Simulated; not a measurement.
# Structure optimisation: cadmium, bcc

Method: DFT, RPBE, plane waves (420 eV) with PAW, scalar-relativistic. The PAW files were generated under PBE, with cores re-solved for the functional.

k-point mesh 13×13×13, Fermi-Dirac smearing 0.1 eV, no spin polarisation. Cell and atoms relax.

Starting structure:

```
Cd
1.0
    -1.75401    1.75401    1.75401
     1.75401   -1.75401    1.75401
     1.75401    1.75401   -1.75401
Cd
1
Direct
  0.00000 0.00000 0.00000
```

The pressure at the start is 6.5 GPa. By how much does the volume change?

From 21.59 to 24.97 Å³ per atom, 15.7 %. The final cell has a = 3.683 Å.

How much energy does the relaxation gain?

57.4 meV per atom.

Run time: the RPBE relaxation behind this took 3.6 s of wall time on 2 threads (processor not recorded). The program was a development build.
